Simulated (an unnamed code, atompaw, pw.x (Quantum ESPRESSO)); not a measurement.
# Equation-of-state test of one PAW (atompaw) potential (tungsten (W))

```
Element                 : W (Z = 74)
Generator               : atompaw 4.2.0.5
Type                    : PAW
Functional              : LDA (PW92)
Relativity              : scalar-relativistic
Frozen core             : [Kr] 4d10 4f14
Valence charge          : 14
Reference configuration : 5s2 5p6 5d5 6s1 6p0
Partial waves           : 5s (bound): rc 1.30 bohr; 6s (bound): rc 2.50 bohr; 5p (bound): rc 1.75 bohr; 6p (bound, empty): rc 1.80 bohr; 5d (bound): rc 2.50 bohr; 5d channel at 1.7 Ry: rc 2.50 bohr
Local potential         : bessel scheme, radius 2.30 bohr
Core correction         : smooth core density matched at 1.40 bohr
Augmentation charge     : sinc compensation charge, radius 2.35 bohr; PAW radius 2.50 bohr; waves and projectors: custom rrkj vanderbiltortho
```

Atomic tests: cutoffs needed: 30 Ry and 50 Ry (the cutoffs (Ry, on a coarse ladder) from which the occupation-weighted sum of valence levels, in a spherical-Bessel basis at the reference potential, stays within 10 and 1 mRy of its value at 400 Ry); ghost test: no extra level below or beside the all-electron valence levels (s, p, d, f tested) (spherical-Bessel basis up to 400 Ry, 20 bohr box); lowest eigenvalue of the overlap operator: 0.18 (p channel).

Crystal test: bcc W in pw.x 7.5, no spin, 15³ k-points, Fermi–Dirac smearing 0.01 Ry, cutoffs 60/600 Ry. The reference is all-electron LAPW (unnamed code) with the same functional, mesh and smearing; V0 and B0 come from Birch–Murnaghan fits to the pressures at five volumes. Errors are pseudo minus all-electron; Δ is the rms difference of the E(V) curves that follow from these fits, minima aligned, over ±6 % about the mean V0. Mesh and smearing are coarse, so the numbers serve the comparison and aren't converged zero-temperature values; the lattice is a test structure that the element need not adopt.

```json
{"V (Å³/atom)": "14.659", "P all-electron (GPa)": "18.54", "P pseudo (GPa)": "20.96"}
{"V (Å³/atom)": "15.044", "P all-electron (GPa)": "8.50", "P pseudo (GPa)": "10.55"}
{"V (Å³/atom)": "15.430", "P all-electron (GPa)": "-0.34", "P pseudo (GPa)": "1.40"}
{"V (Å³/atom)": "15.816", "P all-electron (GPa)": "-8.12", "P pseudo (GPa)": "-6.65"}
{"V (Å³/atom)": "16.201", "P all-electron (GPa)": "-14.96", "P pseudo (GPa)": "-13.72"}
```

All-electron: a0 = 3.136 Å (V0 = 15.41 Å³/atom), B0 = 332.7 GPa.

Pseudopotential: mean pressure error (GPa): +1.78; a0 (Å): 3.141; a0 error (%): +0.17; B0 error (%): +1.3; Δ (meV/atom): 5.9.

**Question.** At the middle volume, how do free energy and pressure move when the wave cutoff is lowered (ecutrho held at 600 Ry)?

**Answer.**

```json
{"cutoff (Ry)": "27", "shift of F (meV/atom)": "+384.9", "shift of P (GPa)": "-12.79"}
{"cutoff (Ry)": "36", "shift of F (meV/atom)": "+73.7", "shift of P (GPa)": "-2.73"}
{"cutoff (Ry)": "48", "shift of F (meV/atom)": "+6.6", "shift of P (GPa)": "-0.11"}
```

The run at the middle volume (120 k-points, 11 iterations) took about 23 s on one core of a shared host (Intel(R) Xeon(R) Platinum 8488C, 96 threads, 372 GiB, load 68).
